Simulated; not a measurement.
Level of theory: DFT PBE, scalar-relativistic, plane waves, PAW. Each cell gets a short relaxation within its symmetry: 420 eV, a coarse mesh through Γ, smearing of 0.2 eV, at most 16 steps to 0.08 eV/Å and 0.8 GPa. No spin polarisation. Energies are free energies per atom, good to some tens of meV/atom, end volumes are rough, and groups of ends are read at 0.1 Å.

Two unrelaxed guesses for HfCl6:

A.

```
CELL_PARAMETERS angstrom
5.45417 0.00000 0.00000
0.00000 6.36611 0.00000
0.00000 0.00000 6.61076
ATOMIC_POSITIONS crystal
Hf 0.50000 0.50000 0.00000
Cl 0.50000 0.79912 0.00000
Cl 0.50000 0.20088 0.00000
Cl 0.00000 0.00000 0.25252
Cl 0.00000 0.00000 0.74748
Cl 0.00000 0.50000 0.00000
Cl 0.00000 0.50000 0.50000
```

B.

```
CELL_PARAMETERS angstrom
6.32633 0.00000 0.00000
-3.16316 5.47876 0.00000
0.00000 0.00000 6.12119
ATOMIC_POSITIONS crystal
Hf 0.00000 0.00000 0.15634
Cl 0.77153 0.22847 0.12680
Cl 0.77153 0.54305 0.12680
Cl 0.45695 0.22847 0.12680
Cl 0.33333 0.66667 0.21586
Cl 0.00000 0.00000 0.45420
Cl 0.33333 0.66667 0.51793
```

Task: Which is lower as given, and which after relaxing?

Result: As given, A is lower by 0.53 eV/atom. Relaxed, B is lower by 0.53 eV/atom, so the order turns round. A goes from Pmmm at 32.8 Å³/atom to Pmmm at 40.1 Å³/atom and gains 1.23 eV/atom. B goes from P3m1 at 30.3 Å³/atom to P3m1 at 44.4 Å³/atom and gains 2.28 eV/atom. The closest pair in A goes from Hf–Cl at 1.90 Å to Cl–Cl at 2.00 Å. The closest pair in B goes from Hf–Cl at 1.82 Å to Cl–Cl at 2.00 Å. At the end: counting Cl atoms around Hf (those within 1.25 times the shortest such distance or 1.15 times the sum of covalent radii, 1.27 where that leaves under three), A and B both have Hf 4. A and B both hold Cl–Cl pairs.

No dispersion correction is applied, so the spacing and binding between layers, chains or molecules are poorly described (Pmmm, P3m1), and this can change margins and order among such cells. Spin–orbit coupling, which can matter for Hf, is left out.

Time and hardware: of two of the runs behind this (PBE cell relaxation; inputs of 7 atoms), the shorter took 20 s of wall time and the longer 31 s, on one thread of AMD EPYC 9R45 (Zen 5). Launch command: `dft run input.yaml --threads 1 --pin off --max-ram 2560MiB --backend cpu --events-out ev --progress --plain --runs-dir out`. The hosts were shared, and the program was a development build.
